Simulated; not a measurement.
Method: DFT PBE, scalar-relativistic, plane waves, PAW. Settings: cutoff 420 eV, Γ-centred meshes spaced at most about 0.3 Å⁻¹, and about 0.25 Å⁻¹ or finer for metals (2π included), Gaussian smearing. No spin polarisation.

The zero of energy is the elements' standard structures at the same level; no fitted shifts are applied. The references include black phosphorus.

These are static total energies at zero pressure. Larger cells and other orderings weren't all tried, so the list isn't exhaustive. The reference form of P is held partly by dispersion forces, which this level lacks.

A search for ScGa3P2 gave 7 distinct relaxed structures. Coordination counts P atoms around Ga and Sc (those within 1.25 times the shortest such distance or 1.15 times the sum of covalent radii; the shortest distance is added where it is long for a bond; a slash parts the counts of unlike sites). Cells relaxed within their symmetry can be saddle points.

**Question.** What is the best candidate for ScGa3P2?

**Answer.** The one with space group Pmmm (No. 47), reached from: a relaxed cell, shaken at random and relaxed again. It has a = 3.784 Å, b = 3.866 Å, c = 7.478 Å, 18.2 Å³/atom, no gap on the mesh. Sc has 4 Ga at 2.70 Å, 4 P at 2.74 Å and 4 Ga at 3.14 Å; Ga on a site of symmetry mmm has 4 Sc at 2.70 Å, 4 P at 2.77 Å and 4 Ga at 3.11 Å; around Ga on a site of symmetry mm2 lie 1 Ga at 2.54 Å, 4 P at 2.75 Å, 2 Ga at 3.11 Å and 2 Sc at 3.14 Å; P is surrounded by 2 Sc at 2.74 Å and 6 Ga at 2.75–2.77 Å. Its energy over the elements is −0.31 eV/atom. It lies below the elements, which doesn't yet make it stable against other compounds or structures. An observed structure of this formula, if there is one, may be missing.

```
CELL_PARAMETERS angstrom
3.78379 0.00000 0.00000
0.00000 3.86585 0.00000
0.00000 0.00000 7.47806
ATOMIC_POSITIONS crystal
Sc 0.50000 0.00000 0.50000
Ga 0.00000 0.50000 0.50000
Ga 0.50000 0.50000 0.16991
Ga 0.50000 0.50000 0.83009
P 0.00000 0.00000 0.76459
P 0.00000 0.00000 0.23541
```

**Question.** How much higher is the P6/mmm structure with 31.2 Å³/atom and coordination Sc 2, Ga 4 from 3.0 Å (reached from: random cell)?

**Answer.** 0.66 eV/atom. It has no gap on its mesh. It holds P–P pairs (shortest 2.09 Å).

**Question.** How much higher is the P4/mmm structure with 18.6 Å³/atom and coordination Sc 2, Ga 4/8 from 3.1 Å (reached from: Mg3HgAu2 type (P4/mmm))?

**Answer.** 193 meV/atom. It has no gap on its mesh.
